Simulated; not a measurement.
Method: DFT PBE, scalar-relativistic, plane waves, PAW. Cutoff 420 eV, Γ-centred meshes of about 0.25 Å⁻¹ or finer for metals and 0.3 Å⁻¹ for insulators (2π included), Gaussian smearing. No spin polarisation.

Temperature and zero-point effects are left out.

Two relaxed structures of Ti₄RuC:

1.

```yaml
crystal:
  lattice:
    - [-1.53984, 1.53984, 9.01598]
    - [1.53984, -1.53984, 9.01598]
    - [1.53984, 1.53984, -9.01598]
  atoms:
    - { symbol: Ti, position: [0.38493, 0.38493, 0.00000] }
    - { symbol: Ti, position: [0.61813, 0.61813, 0.00000] }
    - { symbol: Ti, position: [0.00242, 0.00242, 0.00000] }
    - { symbol: Ti, position: [0.78624, 0.78624, 0.00000] }
    - { symbol: Ru, position: [0.19787, 0.19787, 0.00000] }
    - { symbol: C, position: [0.50141, 0.50141, 0.00000] }
```

2.

```yaml
crystal:
  lattice:
    - [3.07957, 0.00000, 0.00000]
    - [0.00000, 3.07957, 0.00000]
    - [0.00000, 0.00000, 17.97233]
  atoms:
    - { symbol: Ti, position: [0.00000, 0.50000, 0.65459] }
    - { symbol: Ti, position: [0.50000, 0.00000, 0.17725] }
    - { symbol: Ti, position: [0.50000, 0.00000, 0.94373] }
    - { symbol: Ti, position: [0.00000, 0.50000, 0.82275] }
    - { symbol: Ti, position: [0.00000, 0.50000, 0.05627] }
    - { symbol: Ti, position: [0.50000, 0.00000, 0.34541] }
    - { symbol: Ti, position: [0.50000, 0.00000, 0.55269] }
    - { symbol: Ti, position: [0.00000, 0.50000, 0.44731] }
    - { symbol: Ru, position: [0.50000, 0.00000, 0.74176] }
    - { symbol: Ru, position: [0.00000, 0.50000, 0.25825] }
    - { symbol: C, position: [0.50000, 0.00000, 0.06192] }
    - { symbol: C, position: [0.00000, 0.50000, 0.93808] }
```

Question: Which would you expect to be lower, and how large is the difference?

Answer: Cell 2 is lower, by 10 meV/atom. Cell 1 has space group I4mm (No. 107), 14.3 Å³/atom and no gap on its mesh; cell 2 has space group P4/nmm (No. 129), 14.2 Å³/atom and no gap. In cell 1, Ti on its first site has 1 C at 2.10 Å, 4 Ti at 2.81 Å and 8 Ti at 3.04–3.08 Å; Ru has 8 Ti at 2.61–2.70 Å and 4 Ru at 3.08 Å; C has 6 Ti at 2.10–2.18 Å; 3 more sites not described. In cell 2, Ti on its first site is surrounded by 4 Ru at 2.68 Å, 4 Ti at 2.85 Å, 5 Ti at 3.02–3.08 Å and 1 Ti at 3.73 Å; Ru has 8 Ti at 2.62–2.68 Å, 4 Ru at 3.08 Å and 1 Ti at 3.40 Å; C is surrounded by 6 Ti at 2.07–2.18 Å; 3 more sites not described. Both come from trial cells of a structure search.

The k mesh leaves some 4 meV/atom of noise in the energy of each metallic cell. A magnetic state wasn't ruled out in cells without spin, among them P4/nmm. Trial moments fell under 0.15 μB along the way in I4mm and P4/nmm; another start might hold them. With atoms moved at random, cell 2 came back. Cell 1 had no clear such test and can be a saddle point.

Wall-clock times, where recorded: PBE single point (2 runs, 6 to 12 atoms), 54 s to 2.1 min each on one thread; PBE cell relaxation (2 runs, 6 to 12 atoms), 5.5 to 10 min each on one thread; PBE phonon run, 63 min on 3 threads. They ran on AMD EPYC (Zen 3). Launch command of the longest: `dft run input.yaml --threads 3 --pin off --max-ram 7680MiB --backend cpu --events-out ev --progress --plain --runs-dir out`. Each time covers all that its run computed. The hosts were shared, and the program was a development build.
